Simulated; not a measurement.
## IrO$_{2}$: input and output

Input file of the program:

```yaml
crystal:
  lattice:
    - [4.62237077, 0.0, 0.0]
    - [0.0, 4.62237077, 0.0]
    - [0.0, 0.0, 3.03852318]
  atoms:
    - { symbol: Ir, position: [0.0, 0.0, 0.0] }
    - { symbol: Ir, position: [0.5, 0.5, 0.5] }
    - { symbol: O, position: [0.304, 0.304, 0.0] }
    - { symbol: O, position: [0.696, 0.696, 0.0] }
    - { symbol: O, position: [0.804, 0.196, 0.5] }
    - { symbol: O, position: [0.196, 0.804, 0.5] }
kpoints:
  mp_grid: { grid: [4, 4, 6], shift: [0, 0, 0] }
  band_path:
    path:
      - [0.0, 0.0, 0.0]
      - [0.0, 0.5, 0.0]
      - [0.5, 0.5, 0.0]
      - [0.0, 0.0, 0.0]
      - [0.0, 0.0, 0.5]
      - [0.0, 0.5, 0.5]
      - [0.5, 0.5, 0.5]
      - [0.0, 0.0, 0.5]
      - [0.0, 0.5, 0.0]
      - [0.0, 0.5, 0.5]
      - [0.5, 0.5, 0.0]
    npoints: 6
magnetization:
  noncollinear: true
  spin_orbit: true
scf:
  occupations: { method: gaussian, width: 0.0836 }
  lower_state_search: "off"
  max_iter: 200
hamiltonian:
  pseudopotentials: { kind: paw_fr }
  xc: pbesol
  hubbard:
    projectors: all-electron-ortho-atomic
    sites: [{ species: Ir, l: d, u: 4.31, j: 0.68 }]
basis:
  ecutwfc: 420
  fft_grid_basis: typed
output:
  forces: true
  stress: true
  eigenvalues: true
  bader: true
  populations: true
  elf: true
  write_potential: true
  volumetric_format: npy
  dos:
    e_range: [-12, 8]
    de: 0.05
    projected: { site_lists: { Ir: [Ir], O: [O] } }
    method: { smearing: { sigma: 0.1, scheme: gaussian } }
checkpoint:
  read: saved_state
```

The run starts from an earlier solution of this cell. The state carries no moments; the state need not be the lowest.

Parts of the output:

```
SCF iter   1: F=—  Δρ=1.93e-2  dr2=1.72e-2  dr2_m=0.00e0 (ungated)  |M|=0.00e0 ∫|m|=0.00e0 μB
SCF iter   2: F=—  Δρ=1.38e-2  dr2=8.50e-3  dr2_m=0.00e0 (ungated)  |M|=0.00e0 ∫|m|=0.00e0 μB
SCF iter   3: F=—  Δρ=8.27e-4  dr2=2.06e-4  dr2_m=0.00e0 (ungated)  |M|=0.00e0 ∫|m|=0.00e0 μB
SCF iter   4: F=—  Δρ=2.40e-4  dr2=2.61e-5  dr2_m=0.00e0 (ungated)  |M|=0.00e0 ∫|m|=0.00e0 μB
SCF iter   5: F=—  Δρ=1.24e-4  dr2=1.15e-5  dr2_m=0.00e0 (ungated)  |M|=0.00e0 ∫|m|=0.00e0 μB
SCF iter   6: F=—  Δρ=3.46e-5  dr2=1.42e-6  dr2_m=0.00e0 (ungated)  |M|=0.00e0 ∫|m|=0.00e0 μB
SCF iter   7: F=-25893.6777 eV  Δρ=6.73e-6  dr2=3.01e-8  dr2_m=0.00e0 (ungated)  |M|=0.00e0 ∫|m|=0.00e0 μB
Magnetization: |M| = 0.0000 μB,  M = (+0.0000, +0.0000, +0.0000) μB
Absolute magnetization: 0.0000 μB (∫|m|)
  site 0: m = (+0.0000, +0.0000, +0.0000) μB, |m| = 0.0000 μB  (R = 0.82 Å)
  site 1: m = (+0.0000, +0.0000, +0.0000) μB, |m| = 0.0000 μB  (R = 0.82 Å)
  site 2: m = (+0.0000, +0.0000, +0.0000) μB, |m| = 0.0000 μB  (R = 0.82 Å)
  site 3: m = (+0.0000, +0.0000, +0.0000) μB, |m| = 0.0000 μB  (R = 0.82 Å)
  site 4: m = (+0.0000, +0.0000, +0.0000) μB, |m| = 0.0000 μB  (R = 0.82 Å)
  site 5: m = (+0.0000, +0.0000, +0.0000) μB, |m| = 0.0000 μB  (R = 0.82 Å)
Free energy (F): -25893.6777 eV
Harris-Foulkes:  -25893.6777 eV  (|F-HF|=1.95e-9)
Internal energy: -25893.6680 eV  (E = F + TS)
E sigma→0 (E₀):  -25893.6728 eV
Entropy (-TS):   -0.0097 eV (-1.612 meV/atom)
Fermi energy:    13.5350 eV
--- Per-component energies (eV) ---
  E_band       = -503.3924
  E_kinetic    = 1936.9765
  E_local      = -4555.9986  (includes V_loc(G=0)·N_el)
  E_nonlocal   = 331.8018
  E_hartree    = 1684.4352
  E_xc         = -817.0390
  E_vxc        = -963.9518  (∫ρ·V_xc dr)
  E_hubbard    = 5.1323  (on-site DFT+U / exact-exchange correction)
  E_vhub       = -15.3924  (the Hubbard potential's part of the band-sum identity)
  E_paw        = -18836.5182  (= ΣΔE_a)
  E_vpaw       = -605.7141  (= ΣTr[D̂ρ^β])
  E_aug_tail   = 0.0100  (compensation charges beyond the density's cutoff)
  E_ewald      = -5643.1501
  E_core_change = 0.6822  (= ΣΔE_core)
  E_smearing   = -0.0097  (= −TS)
--- Forces (eV/Å), atoms counted from 1 ---
  atom   1  Ir     0.0000     0.0000     0.0000
  atom   2  Ir     0.0000     0.0000     0.0000
  atom   3  O     -0.1345    -0.1345     0.0000
  atom   4  O      0.1345     0.1345     0.0000
  atom   5  O     -0.1345     0.1345     0.0000
  atom   6  O      0.1345    -0.1345     0.0000
--- Stress (GPa, compression-positive) ---
       -6.8878       0.0000       0.0000
        0.0000      -6.8878       0.0000
        0.0000       0.0000      11.5012
  P = ⅓ Tr σ = -0.7581 GPa (-7.581 kbar)
```

Origin: a known structure type with other elements, at an estimated volume, so it need not be a known compound. Caveats: started without moments under time reversal, so no moment could form; the k mesh is coarse if the cell is a metal.

Run time: the run behind this (6 atoms in its input) needed 70 s of wall time on 2 threads (processor not recorded). The program was a development build.
